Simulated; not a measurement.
**Ti started on a Si site next to a Si vacancy in diamond Si, 63 atoms, charge −1**

All numbers come from an electronic-structure code (PAW, plane waves, no spin–orbit coupling) at the single k point (¼, ¼, ¼) without its symmetry partners. The atoms were relaxed with PBEsol in a fixed cell; other functionals are single points on those atoms unless said otherwise. The valence top and gap of the host come from its small cell on a dense mesh, with the band extrema sought between the mesh points, lined up by the mean potential, PBEsol gap 0.46 eV, r²SCAN gap 0.76 eV. The charge correction uses an assumed dielectric constant of 11.7.

Relaxed structure:

```xyz
63
Lattice="10.8656 0.0000 0.0000 0.0000 10.8656 0.0000 0.0000 0.0000 10.8656" Properties=species:S:1:pos:R:3 pbc="T T T"
Si   10.8508   10.8473    0.0027
Si    0.0397    0.0126    5.4368
Si   10.7732    5.4270   10.7904
Si   10.8274    5.4235    5.4501
Si    5.4311   10.8232   10.8555
Si    5.4244   10.8465    5.4491
Si    5.4113    5.4051   10.8631
Si    1.3509    1.3411    1.3629
Si    1.4275    1.4184    6.7808
Si    1.2949    6.7726    1.3297
Si    1.3743    6.7586    6.7866
Si    6.7694    1.3565    1.3877
Si    6.7901    1.3455    6.8050
Si    6.7767    6.7596    1.3639
Si    2.7081    2.6982    0.0063
Si    2.8648    2.8789    5.5328
Si    2.6954    8.1481    0.0151
Si    2.7472    8.0905    5.4007
Si    8.1388    2.7071    0.0170
Si    8.1373    2.6964    5.4166
Si    8.1268    8.0856   10.8149
Si    8.0505    8.0637    5.5832
Si    4.0645    4.0573    1.3826
Si    4.4107    4.3432    6.7615
Si    4.0671    9.4910    1.3829
Si    4.0976    9.4396    6.7975
Si    9.4926    4.0667    1.3785
Si    9.4434    4.0758    6.8055
Si    9.4726    9.4696    1.3239
Si    9.5150    9.4892    6.7736
Si    2.7292    0.0201    2.7406
Si    2.7076   10.8316    8.1424
Si    2.6846    5.4362    2.7184
Si    2.7594    5.4033    8.1328
Si    8.1335   10.8273    2.7178
Si    8.1371   10.8270    8.1530
Si    8.1028    5.4110    2.7714
Si    7.7905    5.4471    7.8623
Si    4.0748    1.3958    4.1234
Si    4.0619    1.3260    9.5030
Si    4.1491    6.6241    4.1448
Si    4.0648    6.7937    9.5119
Si    9.5058    1.3279    4.0615
Si    9.4938    1.3384    9.5112
Si    9.4544    6.8091    4.1181
Si    9.3357    6.6754    9.3306
Si    0.0101    2.7117    2.7315
Si   10.8466    2.7135    8.1466
Si   10.8307    8.1454    2.7255
Si   10.8305    8.0919    8.1425
Si    5.4605    2.7824    2.8074
Si    5.4108    2.7123    8.1542
Si    5.4093    8.0934    2.7532
Si    5.4908    7.9272    8.0087
Si    1.3703    4.0669    4.1166
Si    1.3561    4.0624    9.4960
Si    1.3713    9.4837    4.0647
Si    1.3250    9.4780    9.4975
Si    6.7111    4.2024    4.2880
Si    6.7904    4.0559    9.4956
Si    6.7912    9.4566    4.1153
Si    6.7413    9.4040    9.4306
Ti    6.0967    6.3492    5.8641
```

Chemical potentials μ are those of reference phases of the elements at zero temperature by the same functional (the usual solids, diamond for C, grey Sn, and the molecules H2, N2, O2, F2, Cl2, Br2 and S8).

| functional | E(defect) − E(host) − Σ nμ + q·E_VBM (eV) | monopole (eV) | alignment (eV) | formation energy at E_F = VBM (eV) | moment (μB) | wall time, shared host |
| --- | --- | --- | --- | --- | --- | --- |
| PBEsol | 3.26 | 0.16 | -0.05 | 3.37 | 1.0 | 85 s on NVIDIA H100 (relaxation) |
| r²SCAN | 3.62 | 0.16 | -0.05 | 3.73 | 1.0 | 31 s on NVIDIA H100 |

**Question.** How does the monopole term follow by hand for this cubic cell?

**Answer.** q²·α·e²/(4πε₀)/(2εL) with the Madelung constant α = 2.837 and e²/4πε₀ = 14.40 eV·Å: 1 × 2.837 × 14.40 / (2 × 11.7 × 10.866) = 0.16 eV.

r²SCAN one-electron levels near the gap (the ten most localised at most), from the host's valence top, not corrected for the charge's images:

| level (eV) | spin | filling | atoms sharing it | element of the atom with most weight |
| --- | --- | --- | --- | --- |
| -0.25 | down | 1.00 | 30.4 | spread |
| -0.21 | up | 1.00 | 32.9 | spread |
| -0.02 | down | 0.00 | 25.4 | spread |
| 0.52 | up | 0.00 | 5.5 | Ti |
| 0.55 | up | 0.00 | 6.5 | Ti |
| 0.61 | down | 0.00 | 5.9 | Ti |
| 0.67 | down | 0.00 | 10.2 | Ti |
| 0.80 | up | 0.00 | 9.8 | Ti |
| 0.86 | down | 0.00 | 10.5 | Ti |

The charge may sit partly in a band of the host, at the cell's one k point and not at the band edge; then the formation energy is too high and the charge correction doesn't apply as it stands.

One k point and a cell of this size can leave errors of several tenths of an eV in such numbers.
